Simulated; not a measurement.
# Elastic constants of CsAs: input and output

These are results of DFT LDA, scalar-relativistic, plane waves, PAW, not measurements.

It can be run as:
```bash
dft run input.yaml --threads 1 --pin off --backend cpu --events-out ev --progress --plain --runs-dir out  # memory cap (--max-ram) not shown
```

Input (bare energies are in eV):
```yaml
crystal:
  lattice:
    - [4.0797345978, 0.0, 0.0]
    - [0.0, 4.0797345978, 0.0]
    - [0.0, 0.0, 4.0797345978]
  atoms:
    - { symbol: Cs, position: [0.0, 0.0, 0.0] }
    - { symbol: As, position: [0.5, 0.5, 0.5] }
basis:
  ecutwfc: 420
kpoints:
  mp_grid: { grid: [10, 10, 10] }
hamiltonian:
  xc: lda
scf:
  occupations: { method: fermi_dirac, width: 0.15 }
output:
  forces: true
  stress: true
  eigenvalues: true
elastic:
  mode: clamped_ion
  amplitude: 0.005
```

From the output:
```
--- Elastic constants: 2 strain directions × 4 members + reference (group order 48) ---
  dense FFT box of the reference and of every strained cell: 30×30×30
  strains applied: 11, 23; error gains: componentwise 1.00 (the most a stress slope's error grows in a printed constant), spectral 1.73 (1 for all six strains in a standard setting)
  C = ∂σ_k/∂η_j (tension-positive GPa; Voigt order 11 22 33 23 13 12):
        -0.282     31.717     31.717     -0.000     -0.000     -0.000
        31.717     -0.282     31.717     -0.000     -0.000      0.000
        31.717     31.717     -0.282     -0.000      0.000     -0.000
        -0.000      0.000      0.000     18.319     -0.000     -0.000
         0.000      0.000     -0.000      0.000     18.319     -0.000
        -0.000      0.000     -0.000      0.000      0.000     18.319
  reference stress σ⁰ (GPa):     -0.002     -0.002     -0.002     -0.000     -0.000      0.000
  C* (energy form; C + prestress term) asymmetry max|C*_kj − C*_jk| = 1.066e-14 GPa — a small one proves nothing (zero by symmetry where the batch's group is 432, −43m or m−3m); a large one is finite-difference/SCF noise where every solve ...
  moduli (Voigt/Reuss/Hill, GPa): K = 21.05/21.05/21.05   G = 4.59/128.99/66.79   E = 97.38   ν = -0.271
  mechanically stable: NO (min eigenvalue of sym C = -32.00 GPa)
  strain η (Voigt 11):  stress-route row diagonal C_11 = -0.28 GPa, energy-path curvature d²(F+E_count+ΔE)/dδ²/Ω₀ = -0.28 GPa
    cells at ±δ against ±2δ: C11 -0.27 and -0.23 GPa, apart by 0.13 % of the column's largest entry
         δ    σ_11 (GPa) F (eV) n_scf n_hpsi n_pw
    -1.000e-2       0.0017      -10278.1376462      10   46644   1341
    -5.000e-3       0.0000      -10278.1376431       4   30926   1357
     5.000e-3      -0.0027      -10278.1376500       5   38483   1357
     1.000e-2      -0.0029      -10278.1376562       8   39618   1360
  strain η (Voigt 23):  stress-route row diagonal C_44 = 18.32 GPa, energy-path curvature d²(F+E_count+ΔE)/dδ²/Ω₀ = 18.32 GPa
    cells at ±δ against ±2δ: C44 18.32 and 18.31 GPa, apart by 0.03 % of the column's largest entry
         δ    σ_23 (GPa) F (eV) n_scf n_hpsi n_pw
    -1.000e-2      -0.1831      -10278.1372574       8   65423   1357
    -5.000e-3      -0.0916      -10278.1375484       4   55958   1357
     5.000e-3       0.0916      -10278.1375484       4   54515   1357
     1.000e-2       0.1831      -10278.1372574       7   57152   1357
```

The cell was built by swapping an element in a database structure (itself possibly hypothetical) and relaxing; it need not be the stable form of this composition. In a metal, frequencies and elastic constants depend on the k mesh and the smearing, soft modes and shear constants most.

As the tensor has a negative eigenvalue, the Reuss and Hill moduli of a polycrystal, and E and ν formed from them, have no physical meaning here.

Every atom sits on an inversion centre, so no strain shifts the atoms against each other, and clamped-ion and relaxed constants are the same.

The LDA elastic-constant run behind this (2 atoms in its input) took 78 s of wall time on one thread (processor not recorded). The program was a development build.
